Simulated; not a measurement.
Relaxed sheet of W2CO2 (a trial structure of the M2XT2 hcp type):

```
W C O
1.0
     2.86670    0.00000    0.00000
    -1.43335    2.48263    0.00000
     0.00000    0.00000   34.00000
W C O
2 1 2
Direct
  0.33333 0.66667 0.54101
  0.66667 0.33333 0.45899
  0.00000 0.00000 0.50000
  0.00000 0.00000 0.57721
  0.00000 0.00000 0.42279
```

These are results of DFT PBE+D3(BJ), scalar-relativistic, plane waves, PAW, not measurements. Settings: cutoff 420 eV, Γ-centred mesh 15×15×1 on the computed 5-atom cell, Gaussian smearing of 0.10 eV; no spin polarisation. No periodic images along c.

Atoms relax at each strain; stress is positive in compression. Unstrained: gap none (metal or semimetal), thickness 5.250 Å.

Q: How does it respond to strain along x (y held) of -2, +2, +5 %?

A:
```csv
strain (%),ΔE (meV/cell),σxx (N/m),σyy (N/m),gap,thickness (Å)
-2,41.2,9.57,3.26,not resolved,5.279
+2,35.6,-7.75,-3.32,none (metal or semimetal),5.220
+5,208.1,-17.87,-7.29,none (metal or semimetal),5.176
```

Spin-orbit coupling is left out, which matters for the bands of heavy elements. Spin polarisation was left out, and a magnetic state may lie lower. Gaps are read on the k points sampled, so a band crossing between them can be missed.

Wall time of the runs with 5 atoms in the input, where recorded: PBE+D3(BJ) cell relaxation, 71 s; PBE+D3(BJ) relaxation (3 runs), 2 to 2.6 min each. They ran on one thread (processor not recorded). Each time covers all that its run computed. The program was a development build.
